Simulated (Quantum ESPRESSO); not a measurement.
# CaO (Lime): phonons by linear response

Wanted: phonon bands, density of states and zone-centre response of CaO (Lime).

Main program and level: Quantum ESPRESSO 7.5; DFT LDA, scalar-relativistic, plane waves, PseudoDojo norm-conserving pseudopotentials.

## 1. The starting structure

It takes space group Fm-3m (No. 225, cubic). The conventional cell has a = 4.813 Å, b = 4.813 Å, c = 4.813 Å, α = 90.00°, β = 90.00°, γ = 90.00°. Ca has 6 O at 2.41 Å nearest. Nearest to O lie 6 Ca at 2.41 Å. Farther neighbours and most contacts between anions are not listed.

Structure file:

```cif
data_structure
_symmetry_space_group_name_H-M 'Fm-3m'
_symmetry_Int_Tables_number 225
_cell_length_a 4.8130
_cell_length_b 4.8130
_cell_length_c 4.8130
_cell_angle_alpha 90.000
_cell_angle_beta 90.000
_cell_angle_gamma 90.000
_cell_volume 111.49
loop_
_atom_site_label
_atom_site_type_symbol
_atom_site_symmetry_multiplicity
_atom_site_Wyckoff_symbol
_atom_site_fract_x
_atom_site_fract_y
_atom_site_fract_z
_atom_site_occupancy
Ca1 Ca 4 a 0.00000 0.00000 0.00000 1
O1 O 4 b 0.00000 0.50000 0.00000 1
```

## 2. A first look

A cheap run with smearing and empty bands tells whether the crystal has a gap, which decides between fixed occupations and smearing later on.

probe.in

```
&control
   calculation = 'scf'
   prefix = 'x'
   outdir = './tmp'
   pseudo_dir = './pseudo'
   tprnfor = .true.
   tstress = .true.
   verbosity = 'high'
/
&system
   ibrav = 2
   celldm(1) = 9.09525184
   nat = 2
   ntyp = 2
   ecutwfc = 92.0
   occupations = 'smearing'
   smearing = 'gaussian'
   degauss = 0.01
/
&electrons
   conv_thr = 1.0d-07
   mixing_beta = 0.7
   electron_maxstep = 100
/
ATOMIC_SPECIES
 Ca     40.0780  Ca.upf
 O      15.9990  O.upf
ATOMIC_POSITIONS crystal
 Ca     0.000000000   0.000000000   0.000000000
 O      0.500000000   0.500000000   0.500000000
K_POINTS automatic
 6 6 6 0 0 0
```

Command:

```
> OMP_NUM_THREADS=1 mpirun -n 4 pw.x -nk 4 -in probe.in > probe.out
```

The program printed:

```text
[banners, grids, parts of the stress and lines that vanish by symmetry left out]
Program PWSCF v.7.5
     bravais-lattice index     =            2
     lattice parameter (alat)  =       9.0953  a.u.
[...]
kinetic-energy cutoff     =      92.0000  Ry
     charge density cutoff     =     368.0000  Ry
     scf convergence threshold =      1.0E-07
[...]
Exchange-correlation= SLA  PW   NOGX NOGC
                           (   1   4   0   0   0   0   0)
[...]
48 Sym. Ops., with inversion, found
[...]
(     0          1          0      )
                  (     0          0          1      )
[...]
(  0.0000000  1.0000000  0.0000000 )
                  (  0.0000000  0.0000000  1.0000000 )
[...]
(     1          0         -1      )
                  (     0          0         -1      )
[...]
(  0.0000000 -1.0000000  0.0000000 )
[...]
(     0          1         -1      )
                  (     0          1          0      )
[...]
( -1.0000000  0.0000000  0.0000000 )
                  (  0.0000000  1.0000000  0.0000000 )
[...]
number of k points=    16  Gaussian smearing, width (Ry)=  0.0100
[...]
End of self-consistent calculation
[...]
the Fermi energy is     9.0721 ev
!    total energy              =    -110.66385572 Ry
[...]
convergence has been achieved in   8 iterations
[...]
atom    1 type  1   force =    -0.00000000   -0.00000000   -0.00000000
     atom    2 type  2   force =     0.00000000    0.00000000    0.00000000
[...]
Total force =     0.000000     Total SCF correction =     0.000000
[...]
total   stress  (Ry/bohr**3)                   (kbar)     P=      -75.98
[...]
XML data file, charge density, pseudopotentials, collected wavefunctions

   JOB DONE.
```

Run time: 2.8 s. Hardware: 4 MPI ranks of Arm Neoverse V2, shared host.

Numbers from this step:

- volume per atom: 13.94 Å³
- pressure: -7.598 GPa
- gap on the k-mesh: 3.494 eV

A gap of 3.5 eV opens on this mesh, so the crystal is taken as an insulator; the start stands at -7.6 GPa.

## 3. Relaxation

The relaxation runs at a cutoff a fifth above that of the response, since stress converges more slowly with the basis than frequencies do. Forces and stress are brought to rest with tight thresholds.

relax.in

```
&control
   calculation = 'vc-relax'
   prefix = 'x'
   outdir = './tmp'
   pseudo_dir = './pseudo'
   tprnfor = .true.
   tstress = .true.
   forc_conv_thr = 2.0d-05
   etot_conv_thr = 1.0d-07
   nstep = 40
/
&system
   ibrav = 2
   celldm(1) = 9.09525184
   nat = 2
   ntyp = 2
   ecutwfc = 110
   occupations = 'fixed'
   nbnd = 10
/
&electrons
   conv_thr = 1.0d-11
   mixing_beta = 0.7
   electron_maxstep = 100
/
&ions
/
&cell
   press_conv_thr = 0.2
/
ATOMIC_SPECIES
 Ca     40.0780  Ca.upf
 O      15.9990  O.upf
ATOMIC_POSITIONS crystal
 Ca     0.000000000   0.000000000   0.000000000
 O      0.500000000   0.500000000   0.500000000
K_POINTS automatic
 8 8 8 0 0 0
```

Command:

```
> OMP_NUM_THREADS=1 mpirun -n 4 pw.x -nk 4 -in relax.in > relax.out
```

The program printed:

```text
[banners, grids, parts of the stress and lines that vanish by symmetry left out]
[banner, memory and clock lines left out]
Program PWSCF v.7.5

[...]
kinetic-energy cutoff     =     110.0000  Ry
     charge density cutoff     =     440.0000  Ry
     scf convergence threshold =      1.0E-11
[...]
energy convergence thresh.=      1.0E-07
     force convergence thresh. =      2.0E-05
     press convergence thresh. =      2.0E-01
     Exchange-correlation= SLA  PW   NOGX NOGC
                           (   1   4   0   0   0   0   0)
[...]
48 Sym. Ops., with inversion, found
[...]
number of k points=    29
[...]
End of self-consistent calculation
[...]
highest occupied, lowest unoccupied level (ev):     7.3371   10.8304
!    total energy              =    -110.66387400 Ry
[...]
convergence has been achieved in  13 iterations
[...]
atom    1 type  1   force =    -0.00000000   -0.00000000    0.00000000
     atom    2 type  2   force =     0.00000000    0.00000000    0.00000000
     Total force =     0.000000     Total SCF correction =     0.000000
[...]
total   stress  (Ry/bohr**3)                   (kbar)     P=      -76.20
[...]
number of bfgs steps    =   0
[...]
CELL_PARAMETERS (alat=  9.09525184)
[...]
ATOMIC_POSITIONS (crystal)
Ca               0.0000000000       -0.0000000000       -0.0000000000
O                0.5000000000        0.5000000000        0.5000000000
[...]
New effective cutoffs (rho, wfc):  450.65  112.87
[...]
End of self-consistent calculation
[...]
highest occupied, lowest unoccupied level (ev):     7.7794   11.2535
!    total energy              =    -110.66665518 Ry
[...]
convergence has been achieved in   8 iterations
[...]
atom    1 type  1   force =     0.00000000    0.00000000    0.00000000
     atom    2 type  2   force =     0.00000000    0.00000000   -0.00000000
     Total force =     0.000000     Total SCF correction =     0.000000
[...]
total   stress  (Ry/bohr**3)                   (kbar)     P=      -35.73
[...]
number of bfgs steps    =   1
[...]
CELL_PARAMETERS (alat=  9.09525184)
[...]
ATOMIC_POSITIONS (crystal)
Ca               0.0000000000        0.0000000000       -0.0000000000
O                0.5000000000        0.5000000000        0.5000000000
[...]
New effective cutoffs (rho, wfc):  460.76  115.40
[...]
End of self-consistent calculation
[...]
highest occupied, lowest unoccupied level (ev):     8.1711   11.6227
!    total energy              =    -110.66730089 Ry
[...]
convergence has been achieved in  17 iterations
[...]
atom    1 type  1   force =    -0.00000000   -0.00000000   -0.00000000
     atom    2 type  2   force =    -0.00000000    0.00000000   -0.00000000
     Total force =     0.000000     Total SCF correction =     0.000000
[...]
total   stress  (Ry/bohr**3)                   (kbar)     P=        4.88
[...]
number of bfgs steps    =   2
[...]
CELL_PARAMETERS (alat=  9.09525184)
[...]
ATOMIC_POSITIONS (crystal)
[...]
New effective cutoffs (rho, wfc):  459.55  115.10
[...]
End of self-consistent calculation
[...]
highest occupied, lowest unoccupied level (ev):     8.1239   11.5785
!    total energy              =    -110.66731174 Ry
[...]
convergence has been achieved in  10 iterations
[...]
atom    1 type  1   force =    -0.00000000   -0.00000000    0.00000000
     atom    2 type  2   force =    -0.00000000   -0.00000000    0.00000000
     Total force =     0.000000     Total SCF correction =     0.000000
[...]
total   stress  (Ry/bohr**3)                   (kbar)     P=       -0.25
[...]
number of bfgs steps    =   3
[...]
CELL_PARAMETERS (alat=  9.09525184)
[...]
ATOMIC_POSITIONS (crystal)
[...]
New effective cutoffs (rho, wfc):  459.61  115.11
[...]
End of self-consistent calculation
[...]
highest occupied, lowest unoccupied level (ev):     8.1262   11.5806
!    total energy              =    -110.66731177 Ry
[...]
convergence has been achieved in   5 iterations
[...]
atom    1 type  1   force =     0.00000000    0.00000000   -0.00000000
     atom    2 type  2   force =     0.00000000    0.00000000    0.00000000
     Total force =     0.000000     Total SCF correction =     0.000000
[...]
total   stress  (Ry/bohr**3)                   (kbar)     P=       -0.00
[...]
bfgs converged in   5 scf cycles and   4 bfgs steps
[...]
End of BFGS Geometry Optimization
     Final enthalpy           =    -110.6673117697 Ry
     File ./tmp/x.bfgs deleted, as requested
[...]
CELL_PARAMETERS (alat=  9.09525184)
[...]
ATOMIC_POSITIONS (crystal)
Ca               0.0000000000        0.0000000000       -0.0000000000
O                0.5000000000        0.5000000000        0.5000000000
[...]
Final scf calculation at the relaxed structure.
[...]
kinetic-energy cutoff     =     110.0000  Ry
     charge density cutoff     =     440.0000  Ry
     scf convergence threshold =      1.0E-13
[...]
press convergence thresh. =      2.0E-01
     Exchange-correlation= SLA  PW   NOGX NOGC
                           (   1   4   0   0   0   0   0)
[...]
48 Sym. Ops., with inversion, found
[...]
number of k points=    29
[...]
c_bands:  1 eigenvalues not converged
     c_bands:  1 eigenvalues not converged
     c_bands:  1 eigenvalues not converged
[...]
End of self-consistent calculation
[...]
highest occupied, lowest unoccupied level (ev):     8.1262   11.5806
!    total energy              =    -110.66731038 Ry
[...]
convergence has been achieved in  13 iterations
[...]
atom    1 type  1   force =    -0.00000000   -0.00000000   -0.00000000
     atom    2 type  2   force =    -0.00000000   -0.00000000    0.00000000
     Total force =     0.000000     Total SCF correction =     0.000000
[...]
total   stress  (Ry/bohr**3)                   (kbar)     P=        0.00
[...]
XML data file, charge density, pseudopotentials, collected wavefunctions
```

Run time: 37 s. Hardware: 4 MPI ranks; 2.4 min of CPU time.

The steps of the relaxation:

| step | energy less that of the first step (eV) | largest force (eV/Å) | pressure (GPa) | volume (Å³) |
| --- | --- | --- | --- | --- |
| 1 | 0.0000 | 0.0000 | -7.62 | 27.87 |
| 2 | -0.0378 | 0.0000 | -3.57 | 26.80 |
| 3 | -0.0466 | 0.0000 | 0.49 | 25.93 |
| 4 | -0.0468 | 0.0000 | -0.03 | 26.03 |
| 5 | -0.0468 | 0.0000 | 0.00 | 26.02 |
| 6 | -0.0468 | 0.0000 | 0.00 | 26.02 |

| conventional cell, symmetrised | before | after | change |
| --- | --- | --- | --- |
| a (Å) | 4.813 | 4.704 | -2.3 % |
| b (Å) | 4.813 | 4.704 | -2.3 % |
| c (Å) | 4.813 | 4.704 | -2.3 % |
| volume (Å³/atom) | 13.94 | 13.01 | -6.6 % |

The relaxed structure:

```
Ca O
1.0
    -2.35206    0.00000    2.35206
     0.00000    2.35206    2.35206
    -2.35206    2.35206    0.00000
Ca O
1 1
Cartesian
  0.0000 0.0000 0.0000
  -2.3521 2.3521 2.3521
```

The last row of the table of steps is pw.x's closing run on a basis chosen anew for the final cell, so its energy can jump.

Read from the output:

- volume per atom: 13.01 Å³
- pressure: 0 GPa
- gap on the k-mesh: 3.454 eV

The volume changes by -6.6 % from the cell with which this run began.

## 4. Ground state

The response is built on this ground state, so it is converged far tighter than an energy would need. With a gap, occupations are fixed, which also allows the response to an electric field.

scf.in

```
&control
   calculation = 'scf'
   prefix = 'x'
   outdir = './tmp'
   pseudo_dir = './pseudo'
   tprnfor = .true.
   tstress = .true.
/
&system
   ibrav = 2
   celldm(1) = 8.8895108
   nat = 2
   ntyp = 2
   ecutwfc = 92.0
   occupations = 'fixed'
   nbnd = 10
/
&electrons
   conv_thr = 1.0d-12
   mixing_beta = 0.7
   electron_maxstep = 100
/
ATOMIC_SPECIES
 Ca     40.0780  Ca.upf
 O      15.9990  O.upf
ATOMIC_POSITIONS crystal
 Ca     0.000000000   0.000000000   0.000000000
 O      0.500000000   0.500000000   0.500000000
K_POINTS automatic
 8 8 8 0 0 0
```

Command:

```
> OMP_NUM_THREADS=1 mpirun -n 4 pw.x -nk 4 -in scf.in > scf.out
```

The program printed:

```text
[banners, grids, parts of the stress and lines that vanish by symmetry left out]
[banner, memory and clock lines left out]
Program PWSCF v.7.5

[...]
kinetic-energy cutoff     =      92.0000  Ry
     charge density cutoff     =     368.0000  Ry
     scf convergence threshold =      1.0E-12
[...]
Exchange-correlation= SLA  PW   NOGX NOGC
                           (   1   4   0   0   0   0   0)
[...]
48 Sym. Ops., with inversion, found
[...]
number of k points=    29
[...]
End of self-consistent calculation
[...]
highest occupied, lowest unoccupied level (ev):     8.1262   11.5807
!    total energy              =    -110.66730265 Ry
[...]
convergence has been achieved in  16 iterations
[...]
atom    1 type  1   force =     0.00000000   -0.00000000    0.00000000
     atom    2 type  2   force =     0.00000000    0.00000000   -0.00000000
     Total force =     0.000000     Total SCF correction =     0.000000
[...]
total   stress  (Ry/bohr**3)                   (kbar)     P=       -0.01
[...]
XML data file, charge density, pseudopotentials, collected wavefunctions
```

The job ended after 5.9 s (4 MPI ranks; 23 s of CPU time).

Numbers from this step:

```yaml
pressure: -0.001 GPa
```

The cell stands at -0.001 GPa, close enough for phonons.

[end of part 1 of 5]

[Host names and launcher messages were left out of these logs when they were recorded.]

[Logs are printed without paths, hosts, clocks, repeated set-up lines and the standing remarks that a program may print on its own settings, such as how far it seeks lower states.]

[Hosts, paths, dates, database ids (printed as entryN), source tags and the programs' standing remarks are cut or masked in the printed files.]
